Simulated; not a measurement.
Theory: DFT PBE, scalar-relativistic, plane waves, PAW. Settings: cutoff 420 eV, Γ-centred meshes spaced at most about 0.3 Å⁻¹, and about 0.25 Å⁻¹ or finer for metals (2π included), Gaussian smearing. Spin is collinear.

Each guess is relaxed in cell and atoms at zero pressure, on a coarse mesh first where it starts far from rest and then on a converged one. The steps can't lower the symmetry of the start, but it can rise. Energies are static (0 K, no zero-point motion).

Two unrelaxed guesses for CdAgC4N4:

Guess 1.

```xyz
10
Lattice="6.1078 0.0000 0.0000 0.0000 6.1078 0.0000 0.0000 0.0000 6.1078" Properties=species:S:1:pos:R:3 pbc="T T T"
Cd    3.0539    3.0539    3.0539
Ag    0.0000    0.0000    0.0000
C     1.1674    1.1674    1.1674
C     1.1674    4.9404    4.9404
C     4.9404    1.1674    4.9404
C     4.9404    4.9404    1.1674
N     1.8429    1.8429    1.8429
N     1.8429    4.2649    4.2649
N     4.2649    1.8429    4.2649
N     4.2649    4.2649    1.8429
```

Guess 2.

```xyz
10
Lattice="6.1095 0.0000 0.0000 0.0000 6.1095 0.0000 0.0000 0.0000 6.1095" Properties=species:S:1:pos:R:3 pbc="T T T"
Cd    0.0000    0.0000    0.0000
Ag    3.0548    3.0548    3.0548
C     1.1552    1.1552    1.1552
C     1.1552    4.9543    4.9543
C     4.9543    1.1552    4.9543
C     4.9543    4.9543    1.1552
N     1.8308    1.8308    1.8308
N     1.8308    4.2787    4.2787
N     4.2787    1.8308    4.2787
N     4.2787    4.2787    1.8308
```

**Question.** Which guess leads to the lower structure, and by how much?

**Answer.** Guess 1 ends lower, by 51 meV/atom. Guess 1: P-43m at 22.8 Å³/atom → P-43m at 25.6 Å³/atom; Guess 2: P-43m at 22.8 Å³/atom → P-43m at 26.3 Å³/atom. The shortest distance is 1.17 Å (C–N) in the end of guess 1 and 1.17 Å (C–N) in the end of guess 2. End of guess 1. Conventional cell: a = 6.348 Å. Cd is surrounded by 4 N at 2.18 Å; Ag is surrounded by 4 C at 2.15 Å; around C lie 1 N at 1.17 Å and 1 Ag at 2.15 Å; N is surrounded by 1 C at 1.17 Å and 1 Cd at 2.18 Å. End of guess 2. Conventional cell: a = 6.407 Å. Cd is surrounded by 4 C at 2.22 Å; Ag is surrounded by 4 N at 2.16 Å; C has 1 N at 1.17 Å and 1 Cd at 2.22 Å; N has 1 C at 1.17 Å and 1 Ag at 2.16 Å.

Ends held by symmetry can be saddle points. Even the lowest of the cells shown lies +0.65 eV/atom against the elements. The magnetic state reached may not be the lowest. Some structure types and database cells were kept out of the candidates from the start, so a known form may be missing.
